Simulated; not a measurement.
Theory: DFT PBE, scalar-relativistic, plane waves, PAW. All cells share a 420 eV cutoff and Γ-centred k meshes spaced at most about 0.3 Å⁻¹ (about 0.25 or finer for metals, 2π included). Spin is collinear.

These are static total energies at zero pressure.

Task: Order these relaxed structures of GdTi2F2 by energy, lowest first, with the energy over the lowest of them.
1.
(parallel moments up to 6.7 μB)
```
Gd Ti F
1.0
     3.08671    0.00000    0.00000
    -1.54336    2.67317    0.00000
     0.00000    0.00000    9.33338
Gd Ti F
1 2 2
Direct
  0.00000 0.00000 0.00000
  0.33333 0.66667 0.60960
  0.66667 0.33333 0.39040
  0.33333 0.66667 0.19919
  0.66667 0.33333 0.80081
```

2.
(parallel moments up to 6.8 μB, with smaller opposite ones on Ti)
```
Gd Ti F
1.0
     4.76904    0.00000    0.00000
    -2.38452    4.13011    0.00000
     0.00000    0.00000    4.06428
Gd Ti F
1 2 2
Direct
  0.00000 0.00000 0.50000
  0.33333 0.66667 0.00000
  0.66667 0.33333 0.00000
  0.33333 0.66667 0.50000
  0.66667 0.33333 0.50000
```

3.
(opposed moments near 7.1 μB)
```
Gd Ti F
1.0
     3.06971    0.00000    0.00000
    -1.53485    2.65844    0.00000
     0.00000    0.00000   22.55926
Gd Ti F
2 4 4
Direct
  0.00000 0.00000 0.50000
  0.00000 0.00000 0.00000
  0.33333 0.66667 0.11772
  0.66667 0.33333 0.88228
  0.66667 0.33333 0.61772
  0.33333 0.66667 0.38228
  0.33333 0.66667 0.67138
  0.66667 0.33333 0.32863
  0.66667 0.33333 0.17137
  0.33333 0.66667 0.82862
```

Result: 3 (0 meV/atom), 2 (50 meV/atom), 1 (85 meV/atom). Forms: cell 3 P6_3/mmc; cell 2 P6/mmm; cell 1 P-3m1. Counting F atoms around Gd and Ti (those within 1.25 times the shortest such distance or 1.15 times the sum of covalent radii, 1.27 where that leaves under three; a plus sign parts nearer from farther groups; the shortest distance is added where it exceeds 1.18 times the sum of covalent radii): cell 3 has Gd 6+6 from 4.3 Å, Ti 3; cell 2 has Gd 6, Ti 2; cell 1 has Gd 6, Ti 3. All come from invented guesses.

The 4f shell of Gd is treated without a Hubbard U, which places its levels poorly. Another magnetic order may lie lower. Cells relaxed within their symmetry can be saddle points. Some types were kept out of the candidates beforehand, so the set may lack a known form.
